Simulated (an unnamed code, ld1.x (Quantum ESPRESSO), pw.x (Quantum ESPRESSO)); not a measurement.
**niobium: does the PAW potential hold in the solid?**

niobium, PAW, made with ld1.x (Quantum ESPRESSO) 7.5 (LDA (PW92), scalar-relativistic). Core [Ar] 3d10, reference 4s2 4p6 4d4 5s0.5 5p0 (charge +0.5). Waves: 4s (bound): rcut 1.50, rcutus 1.80 bohr; 5s (bound): rcut 1.50, rcutus 1.80 bohr; 4p (bound): rcut 2.00, rcutus 2.75 bohr; 5p (bound, empty): rcut 2.00, rcutus 2.75 bohr; 4d (bound): rcut 2.15, rcutus 2.40 bohr; 4d channel at 4.3 Ry: rcut 2.15, rcutus 2.40 bohr. Local part: all-electron potential smoothed inside 1.55 bohr (lloc = -1). Core correction: Bessel-smoothed model core inside 1.35 bohr. Augmentation charge: BESSEL, radius 1.05 bohr.

Crystal test: bcc Nb in pw.x 7.5, no spin, 14³ k-points, Fermi–Dirac smearing 0.01 Ry, cutoffs 40/320 Ry. The reference is all-electron LAPW (unnamed code) with the same functional, mesh and smearing; V0 and B0 come from Birch–Murnaghan fits to the pressures at five volumes. Errors are pseudo minus all-electron; Δ is the rms difference of the E(V) curves that follow from these fits, minima aligned, over ±6 % about the mean V0. Mesh and smearing are coarse, so the numbers serve the comparison and aren't converged zero-temperature values; the lattice is a test structure that the element need not adopt.

All-electron: a0 = 3.250 Å (V0 = 17.17 Å³/atom), B0 = 187.3 GPa.

Problem. How far does the potential miss the all-electron equation of state?

Solution. mean pressure error (GPa): -1.24; a0 (Å): 3.243; a0 error (%): -0.23; B0 error (%): -0.1; Δ (meV/atom): 4.7.

| V (Å³/atom) | P all-electron (GPa) | P pseudo (GPa) |
| --- | --- | --- |
| 16.348 | 10.04 | 8.55 |
| 16.778 | 4.51 | 3.17 |
| 17.208 | -0.41 | -1.66 |
| 17.638 | -4.80 | -5.93 |
| 18.068 | -8.72 | -9.71 |

Problem. At the middle volume, how do free energy and pressure move when the wave cutoff is lowered (ecutrho held at 320 Ry)?

Solution.

```json
{"cutoff (Ry)": "18", "shift of F (meV/atom)": "+96.1", "shift of P (GPa)": "-3.33"}
{"cutoff (Ry)": "24", "shift of F (meV/atom)": "+26.9", "shift of P (GPa)": "-0.55"}
{"cutoff (Ry)": "32", "shift of F (meV/atom)": "+3.9", "shift of P (GPa)": "-0.10"}
```

The run at the middle volume (104 k-points, 13 iterations) took about 15 s on one core of a shared host (Neoverse-V2, 96 threads, 742 GiB, load 56).
